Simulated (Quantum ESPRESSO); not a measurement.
Here is a Quantum ESPRESSO 7.5 calculation.

pw.in

```
&CONTROL
  calculation = 'scf'
  prefix = 'pwscf'
  outdir = './tmp'
  pseudo_dir = './pseudo'
  tprnfor = .true.
  tstress = .true.
  disk_io = 'nowf'
/
&SYSTEM
  ibrav = 0
  nat = 4
  ntyp = 3
  ecutwfc = 84
  nbnd = 29
  input_dft = 'pbe'
  occupations = 'smearing'
  smearing = 'gaussian'
  degauss = 0.00367493
  nspin = 2
  starting_magnetization(1) = 0.1667
  starting_magnetization(2) = -0.1667
  starting_magnetization(3) = 0
/
&ELECTRONS
  conv_thr = 1.6d-07
  electron_maxstep = 100
  mixing_beta = 0.7
  mixing_ndim = 20
/
ATOMIC_SPECIES
Ti1   47.8670 Ti.upf
Ti2   47.8670 Ti.upf
S     32.0600 S.upf
CELL_PARAMETERS angstrom
   4.3538770600    0.0000000000    0.0000000000
   0.0000000000    4.3538770600    0.0000000000
   0.0000000000    0.0000000000    5.4205871400
ATOMIC_POSITIONS crystal
Ti1    0.0000000000    0.5000000000    0.0000000000
Ti2    0.5000000000    0.0000000000    0.5000000000
S      0.0000000000    0.0000000000    0.2500000000
S      0.0000000000    0.0000000000    0.7500000000
K_POINTS automatic
5 5 4 0 0 0
HUBBARD {ortho-atomic}
U Ti1-3d 7.0
U Ti2-3d 7.0
```

Potentials or basis: PseudoDojo 0.4.1 SR LDA standard.

Command:

```sh
$ OMP_NUM_THREADS=1 mpirun -n 2 pw.x -nk 2 -in pw.in > pw.out
```

(1) Predict the net moment.

(2) Estimate the band gap on the k mesh.

(3) Estimate the site moments.

Answers

(1) 0.00 μB per cell.

(2) none (metal or under the smearing width).

(3) Ti +1.86, -1.86; S -0.00 μB.

Run time: the PBE+U single point behind this (4 atoms in its input) took 2.6 min (wall time) on 2 MPI ranks of Arm Neoverse V2. The host was shared, so the time is rough.
